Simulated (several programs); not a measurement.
# FeBrI (Janus 1T monolayer) from semi-empirical methods to plane-wave DFT

A free-standing Janus 1T monolayer of FeBrI, relaxed with r2SCAN in the unnamed code, was computed with several methods. The sheet's in-plane cell has a = 3.734 Å, b = 3.734 Å (γ = 120.0°), and its outermost atoms lie 2.76 Å apart along the normal. Around Fe lie 3 Br at 2.54 Å and 3 I at 2.59 Å; around Br lie 3 Fe at 2.54 Å; around I lie 3 Fe at 2.59 Å. No spin polarisation and no zero-point or thermal motion; the cell was built from a prototype and may be hypothetical.

```
CELL_PARAMETERS angstrom
3.73419 0.00000 0.00000
-1.86710 3.23390 0.00000
0.00000 0.00000 30.04008
ATOMIC_POSITIONS crystal
Fe 0.00000 0.00000 0.30062
Br 0.33333 0.66667 0.34506
I 0.66667 0.33333 0.25312
```
Two periodic directions, a and b.

Gaps and times are for a single point on this cell. Times are rough, from shared hosts (Arm Neoverse N1; Arm Neoverse V2). PM6 (MOPAC), PM7 (MOPAC), GFN1-xTB (tblite), GFN2-xTB (tblite) treat a cluster of cells at its zone centre, which samples few k points: where these miss a band edge, the gap comes out too large for that reason alone. Gaps from k meshes are read at a limited set of points (mesh, symmetry points, PBE's band edges), so each method's own least gap may be somewhat smaller. xTB and the PM methods were fitted mostly to molecules, and can miss a solid's gap by electronvolts. Minimal bases can be far off for gaps. Times of the plane-wave ladder aren't listed, since it ran on unlike processors and cards. The open d shell was run without spin, which may not be the ground state of these methods, hybrids least of all. GLLB-SC's gap includes the derivative discontinuity. d marks a direct gap, i an indirect one (no mark: not told apart), a dash a value that wasn't computed or didn't pass its checks.

```
                              method              kind  gap (eV)  atoms computed  processor time
                   GFN1-xTB (tblite)     tight binding      0.55         cluster               –
                   GFN2-xTB (tblite)     tight binding      0.63         cluster               –
                         PM7 (MOPAC)    semi-empirical      9.02         cluster               –
              PBE/single zeta (GPAW)       small basis    0.72 i               3               –
light PBE (260 eV and a coarse mesh)  light plane-wave    0.65 i               3           5.3 s
                                 PBE         semilocal    0.68 i               3               –
                              r2SCAN         semilocal    1.49 i               3               –
                                 LDA         semilocal    0.47 i               3               –
                      GLLB-SC (GPAW)   model potential      2.20               3               –
                         PM6 (MOPAC)    semi-empirical      4.86         cluster               –
                             PBE+SOC         semilocal    0.65 i               3               –
                               HSE06            hybrid    3.68 i               3               –
                                PBE0            hybrid    4.46 i               3               –
```

Only the rows marked +SOC include spin-orbit coupling.
